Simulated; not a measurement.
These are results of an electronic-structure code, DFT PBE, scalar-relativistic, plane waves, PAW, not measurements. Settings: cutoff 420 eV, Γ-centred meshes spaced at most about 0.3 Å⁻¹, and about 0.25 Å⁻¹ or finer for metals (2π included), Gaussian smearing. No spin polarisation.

Each guess is relaxed in cell and atoms at zero pressure, on a coarse mesh first where it starts far from rest and then on a converged one. The steps can't lower the symmetry of the start, but it can rise. Energies are static (0 K, no zero-point motion).

Two unrelaxed guesses for Ga2As:

A.

```yaml
crystal:
  lattice:
    - [0.00000, 2.91141, 2.91141]
    - [2.91141, 0.00000, 2.91141]
    - [2.91141, 2.91141, 0.00000]
  atoms:
    - { symbol: Ga, position: [0.25000, 0.25000, 0.25000] }
    - { symbol: Ga, position: [0.75000, 0.75000, 0.75000] }
    - { symbol: As, position: [0.00000, 0.00000, 0.00000] }
```

B.

```yaml
crystal:
  lattice:
    - [3.89492, 0.00000, 0.00000]
    - [-1.94746, 3.37310, 0.00000]
    - [0.00000, 0.00000, 5.62640]
  atoms:
    - { symbol: Ga, position: [0.66667, 0.33333, 0.00000] }
    - { symbol: Ga, position: [0.33333, 0.66667, 0.50000] }
    - { symbol: As, position: [0.00000, 0.00000, 0.50000] }
```

Question: Do they relax into the same structure? If not, which is lower?

Answer: No. A ends lower, by 65 meV/atom. A: Fm-3m at 16.5 Å³/atom → Fm-3m (anti-fluorite type) at 23.2 Å³/atom; B: P-6m2 at 24.6 Å³/atom → P-6m2 at 22.3 Å³/atom. Counting As atoms around Ga (those within 1.25 times the shortest such distance or 1.15 times the sum of covalent radii; the shortest distance is added where it is long for a bond; a slash parts the counts of unlike sites), the end of A has Ga 4 and the end of B has Ga 3/6 from 3.2 Å. End of A. Conventional cell: a = 6.532 Å. Ga is surrounded by 4 As at 2.83 Å and 6 Ga at 3.27 Å; As is surrounded by 8 Ga at 2.83 Å. End of B. Conventional cell: a = 4.373 Å, c = 4.033 Å. Ga on its first site is surrounded by 6 Ga at 3.23 Å and 6 As at 3.23 Å; Ga on its second site has 3 As at 2.52 Å and 6 Ga at 3.23 Å; As has 3 Ga at 2.52 Å and 6 Ga at 3.23 Å.

Shaken at random and relaxed again, the end of A falls into a cell with space group C2/m (No. 12), 115 meV/atom lower and the lowest form computed, so it is a saddle point or a shallow minimum. Shaken at random and relaxed again, the end of B falls into a cell with space group Aem2 (No. 39), 172 meV/atom lower, so it is a saddle point or a shallow minimum. Even the lowest of the cells shown lies +0.09 eV/atom against the elements. In Fm-3m, P-6m2 an odd number of electrons in the primitive cell allows no gap without spin; a larger cell or a magnetic state could open one. Some candidate types were left out of the draw beforehand, so a known form may be missing.
